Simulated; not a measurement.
**Calculated with an electronic-structure code: TiCl2, relaxation**

The input file (plane waves):

```yaml
crystal:
  lattice:
    - [3.426501, 0.0, 0.0]
    - [-1.713251, 2.967441, 0.0]
    - [0.0, 0.0, 6.129745]
  atoms:
    - { symbol: Cl, position: [0.3333, 0.6667, 0.25] }
    - { symbol: Cl, position: [0.6667, 0.3333, 0.75] }
    - { symbol: Ti, position: [0.0, 0.0, 0.0] }
  symmetry: { tolerance: 0.0003 }
kpoints:
  mp_grid: { grid: [9, 9, 4], shift: [0, 0, 0] }
magnetization:
  spin_polarized: false
scf:
  occupations: { method: methfessel_paxton, width: 0.012 }
  lower_state_search: "off"
hamiltonian:
  pseudopotentials: { kind: paw }
  xc: r2scan
basis:
  ecutwfc: 500
  fft_grid_basis: typed
relax:
  max_steps: 60
  cell: { p_target: 0.0 }
  f_tol: 0.03
output:
  forces: true
  stress: true
  eigenvalues: true
  bader: true
  populations: true
  elf: true
  write_potential: true
  volumetric_format: npy
  dos:
    e_range: [-12, 8]
    de: 0.05
    projected: { site_lists: { Cl: [Cl], Ti: [Ti] } }
  write_density: true
checkpoint:
  read: saved_state
```

Launch command:

```bash
dft run input.yaml --threads 2 --pin off --max-ram 3584MiB --backend cpu --events-out ev --progress --plain --runs-dir out
```

Origin of the cell: a known structure type with other elements, at an estimated volume, so it need not be a known compound.

The saved state is a converged single point of the same cell.

Steps («new basis» is an SCF on plane waves selected anew at the same cell):

| step | ΔF (meV/atom) | max force component (eV/Å) | P (GPa) | volume (Å³) | SCF iterations | step was |
| --- | --- | --- | --- | --- | --- | --- |
| 1 | 0.0 | 0.297 | -2.94 | 62.33 | 6 | accepted |
| 2 | -16.6 | 0.028 | -0.05 | 60.23 | 9 | accepted |
| 3 | -18.7 | 0.011 | 0.47 | 59.76 | 8 | accepted |
| 4 | -19.1 | 0.045 | 0.23 | 60.95 | 7 | accepted |
| 5 | -19.2 | 0.003 | 0.01 | 61.17 | 7 | accepted |
| 6 | -19.1 | 0.004 | 0.01 | 61.17 | 6 | new basis |

Step 1, with forces in eV/Å:

```xyz
3
Lattice="3.427 0.000 0.000 -1.713 2.967 0.000 0.000 0.000 6.130" Properties=species:S:1:pos:R:3:forces:R:3 pbc="T T T" step=1
Cl    0.000    1.978    1.532    0.000    0.000   -0.297
Cl    1.713    0.989    4.597    0.000    0.000    0.297
Ti    0.000    0.000    0.000    0.000    0.000    0.000
```

Step 2, with forces in eV/Å:

```xyz
3
Lattice="3.332 0.000 0.000 -1.666 2.886 0.000 0.000 0.000 6.264" Properties=species:S:1:pos:R:3:forces:R:3 pbc="T T T" step=2
Cl    0.000    1.924    1.548    0.000    0.000    0.028
Cl    1.666    0.962    4.716    0.000    0.000   -0.028
Ti    0.000    0.000    0.000    0.000    0.000    0.000
```

Step 3, with forces in eV/Å:

```xyz
3
Lattice="3.281 0.000 0.000 -1.641 2.842 0.000 0.000 0.000 6.408" Properties=species:S:1:pos:R:3:forces:R:3 pbc="T T T" step=3
Cl    0.000    1.894    1.582    0.000    0.000   -0.011
Cl    1.641    0.947    4.826    0.000    0.000    0.011
Ti    0.000    0.000    0.000    0.000    0.000    0.000
```

Step 4, with forces in eV/Å:

```xyz
3
Lattice="3.297 0.000 0.000 -1.648 2.855 0.000 0.000 0.000 6.475" Properties=species:S:1:pos:R:3:forces:R:3 pbc="T T T" step=4
Cl    0.000    1.903    1.571    0.000    0.000    0.045
Cl    1.648    0.952    4.904    0.000    0.000   -0.045
Ti    0.000    0.000    0.000    0.000    0.000    0.000
```

Step 6, with forces in eV/Å:

```xyz
3
Lattice="3.293 0.000 0.000 -1.647 2.852 0.000 0.000 0.000 6.512" Properties=species:S:1:pos:R:3:forces:R:3 pbc="T T T" step=6
Cl    0.000    1.901    1.579    0.000    0.000   -0.004
Cl    1.647    0.951    4.934    0.000    0.000    0.004
Ti    0.000    0.000    0.000    0.000    0.000    0.000
```

- Free energy lowered by: 19.1 meV/atom
- Volume change: -1.86 %
- Final pressure: 0.01 GPa
- Relaxation steps listed: 6
- Formation energy (elements under the same functional, gases as molecules, uncorrected): -1.663 eV/atom
- Gap on the mesh: none (metal)

Caveats: no moments, though an odd count or open d shells may carry them; the relaxation held the start's symmetry, so the end may be a saddle point.

It ran for 36 s on 2 threads of Arm Neoverse V1 (shared host), peak memory 0.51 GiB, from a saved density.
